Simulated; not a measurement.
# LuN (rocksalt): zero-pressure volume and bulk modulus with BLYP + D3(BJ)

An exercise on one series of results from a longer session: the logs are not shown, and one member is left open.

Method: DFT BLYP + D3(BJ), scalar-relativistic, plane waves, PAW.

1 further run of the same task is left out (for a known fault of the program).

### The starting structure

The structure is cubic, space group Fm-3m (No. 225). Conventional cell: a = 4.766 Å, b = 4.766 Å, c = 4.766 Å, α = 90.00°, β = 90.00°, γ = 90.00°. Around Lu (site symmetry m-3m) lie 6 N at 2.38 Å. Around N (site symmetry m-3m) lie 6 Lu at 2.38 Å.

Structure file:

```
Lu N
1.0
     0.00000    2.38300    2.38300
     2.38300    0.00000    2.38300
     2.38300    2.38300    0.00000
Lu N
1 1
Direct
  0.50000 0.50000 0.50000
  0.00000 0.00000 0.00000
```

An earlier run on this cell at PBE gave -0.50 GPa at 13.532 Å³/atom (8×8×8 mesh), metallic.

Set-up of the first run:

input.yaml

```yaml
crystal:
  lattice:
    - [0.0, 2.3829990674, 2.3829990674]
    - [2.3829990674, 0.0, 2.3829990674]
    - [2.3829990674, 2.3829990674, 0.0]
  atoms:
    - { symbol: Lu, position: [0.5, 0.5, 0.5] }
    - { symbol: "N", position: [0.0, 0.0, 0.0] }
basis:
  ecutwfc: 420
  ecutrho_ratio: 4
kpoints:
  mp_grid: { grid: [8, 8, 8] }
hamiltonian:
  xc: blyp
  dispersion: d3bj
scf:
  occupations: { method: gaussian, width: 0.05 }
output:
  forces: true
  stress: true
  eigenvalues: true
```

Run with:

```
$ dft run input.yaml --threads 4 --pin off --max-ram 6144MiB --backend cpu --events-out ev --progress --plain --runs-dir out
```

Among the steps run: At the given cell; Stepping to 13.148 Å³/atom; Stepping to 13.196 Å³/atom; Volume × 0.98 of the new zero; Volume × 1.02 of the new zero; Volume × 0.96 of the new zero; Volume × 1.04 of the new zero.

One table of the session follows, with a row left open; its other results are not shown here.

It belongs to the step «Energy and pressure against volume». 

```
volume (Å³/atom)  energy (meV/atom)  pressure (GPa)
          12.668              12.55            7.99
          12.932                  ?               ?
          13.196               0.00            0.00
          13.460               2.79           -3.38
          13.723              10.92           -6.46
```

**Question.** Estimate the row for volume (Å³/atom) = 12.932.

Worked estimate for «energy (meV/atom)». A straight line through the neighbours (12.668, 12.55) and (13.196, 0.00) gives 12.55 + (0.00 − 12.55) × (12.932 − 12.668) / (13.196 − 12.668) = 6.27; a parabola fitted to 3 rows on both sides gives 3.25.

The run gave: energy (meV/atom): 3.04; pressure (GPa): 3.77. In «energy (meV/atom)» the line misses by +3.23 and the parabola by +0.21.

Time and hardware: 8 of the runs behind this (inputs of 2 atoms) needed 0.76 to 0.95 s of wall time each (median 0.93 s), on 4 threads of Arm Neoverse N1. Of these: PBE single point, 0.76 s. The hosts were shared with other jobs. The program was a development build.
